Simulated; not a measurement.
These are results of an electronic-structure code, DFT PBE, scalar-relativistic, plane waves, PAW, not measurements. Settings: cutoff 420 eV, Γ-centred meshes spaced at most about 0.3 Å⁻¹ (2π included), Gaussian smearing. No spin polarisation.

All energies are static (0 K, no zero-point motion).

Two forms of HfBrF3 were relaxed alike.

1.

Space group Cmmm (No. 65). a = 5.754 Å, b = 6.196 Å, c = 4.216 Å, α = 90.00°, β = 90.00°, γ = 90.00°
| atom | site | symmetry | x | y | z |
| --- | --- | --- | --- | --- | --- |
| Hf | 2a | mmm | 0.0000 | 0.0000 | 0.0000 |
| Br | 2c | mmm | 0.5000 | 0.0000 | 0.5000 |
| F | 2d | mmm | 0.0000 | 0.0000 | 0.5000 |
| F | 4e | ..2/m | 0.2500 | 0.2500 | 0.0000 |

2.

Space group R3m:H (No. 160). a = 6.194 Å, b = 6.194 Å, c = 6.657 Å, α = 90.00°, β = 90.00°, γ = 120.00°
```json
{"atom": "Hf", "site": "3a", "symmetry": "3m", "x": "0.0000", "y": "0.0000", "z": "0.1699"}
{"atom": "Br", "site": "3a", "symmetry": "3m", "x": "0.0000", "y": "0.0000", "z": "0.7835"}
{"atom": "F", "site": "9b", "symmetry": ".m", "x": "0.8536", "y": "0.1464", "z": "0.4128"}
```

Question: Which is lower in energy, and by how much?

Answer: Cell 2 is lower, by 178 meV/atom. Cell 1 has space group Cmmm (No. 65), 15.0 Å³/atom and a gap of 0.68 eV on its mesh; cell 2 has space group R3m (No. 160), 14.7 Å³/atom and a gap of 2.81 eV. Counting Br or F atoms around Hf (for each partner element, those within 1.25 times its shortest distance or 1.15 times the sum of covalent radii, where it is the nearest in units of that sum or under 1.3; a plus sign parts groups by distance over the sum of covalent radii), cell 1 has Hf 6+8 and cell 2 has Hf 7. In cell 1, Hf is surrounded by 6 F at 2.11 Å and 8 Br at 3.57–3.75 Å; Br has 12 F at 2.88–3.10 Å (long against covalent radii, as for large ions); F on a site of symmetry mmm has 2 Hf at 2.11 Å, 2 Br at 2.88 Å, 8 F at 2.99 Å and 2 Br at 3.10 Å; 1 more site not described. In cell 2, around Hf lie 3 F at 2.09 Å, 3 F at 2.25 Å and 1 Br at 2.57 Å; Br has 1 Hf at 2.57 Å, 6 F at 2.81–2.93 Å and 6 F at 3.11 Å; F has 1 Hf at 2.09 Å, 1 Hf at 2.25 Å, 6 F at 2.72–2.87 Å, 2 Br at 2.81–2.93 Å and 2 Br at 3.11 Å. Both come from invented guesses. Shaken at random and relaxed again, cell 2 came back.

These runs have no spin–orbit coupling, which can matter for Hf. Kohn–Sham gaps at this level usually fall short of measured ones. Cells without such a test can be saddle points.
